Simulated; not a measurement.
Computed with DFT PBE, scalar-relativistic, plane waves, PAW. Settings: cutoff 420 eV, Γ-centred meshes spaced at most about 0.3 Å⁻¹, and about 0.25 Å⁻¹ or finer for metals (2π included), Gaussian smearing. Spin is collinear in cells that carry moments; the others ran without spin or lost their moments.

These are static total energies at zero pressure.

Two relaxed structures of CoGe4Ru3:

A. (no moments) Space group C2/m (No. 12), monoclinic, a = 12.758 Å, b = 3.767 Å, c = 5.150 Å, β = 90.9°. Co is surrounded by 6 Ge at 2.38–2.49 Å, 2 Ru at 2.57 Å and 2 Ru at 2.78 Å; around Ge on its first site lie 5 Ru at 2.48–2.67 Å and 1 Co at 2.49 Å; Ge on its second site has 2 Co at 2.38 Å and 4 Ru at 2.49–2.51 Å; around Ru on a site of symmetry 2/m lie 6 Ge at 2.48–2.49 Å, 2 Co at 2.57 Å and 2 Ru at 2.84 Å; Ru on a site of symmetry m is surrounded by 6 Ge at 2.51–2.67 Å, 1 Co at 2.78 Å and 1 Ru at 2.84 Å.

B. (parallel moments up to 0.7 μB) Space group R3 (No. 146), trigonal, a = 6.822 Å, c = 8.463 Å. Ge on a site of symmetry 3 is surrounded by 1 Co at 2.43 Å, 3 Ru at 2.53 Å, 3 Ru at 2.74 Å and 6 Ge at 2.99 Å; Ge on a site of symmetry 1 has 1 Co at 2.43 Å, 3 Ru at 2.46–2.49 Å, 2 Ru at 2.75–2.79 Å, 1 Co at 2.84 Å and 6 Ge at 2.99–3.06 Å; around Co lie 4 Ge at 2.43 Å, 3 Ge at 2.84 Å and 6 Ru at 2.94–2.95 Å; Ru has 4 Ge at 2.46–2.53 Å, 3 Ge at 2.74–2.79 Å, 2 Co at 2.94–2.95 Å and 4 Ru at 2.97–3.01 Å.

Task: Which would you expect to be lower, and how large is the difference?

Result: B is lower, by 69 meV/atom. A has space group C2/m (No. 12), 15.5 Å³/atom and no gap on its mesh; B has space group R3 (No. 146), 14.2 Å³/atom and no gap. Counting Ge atoms around Co and Ru (those within 1.25 times the shortest such distance or 1.15 times the sum of covalent radii; a plus sign parts nearer from farther groups), A has Co 6, Ru 6 and B has Co 4+3, Ru 7. Their magnetic states differ too, which can make part of the margin. The denser one is the lower, and pressure would at first widen the difference. Both come from invented guesses.

The magnetic state reached may not be the lowest. Cells relaxed within their symmetry can be saddle points. Some types were kept out of the candidates beforehand, so the set may lack a known form.
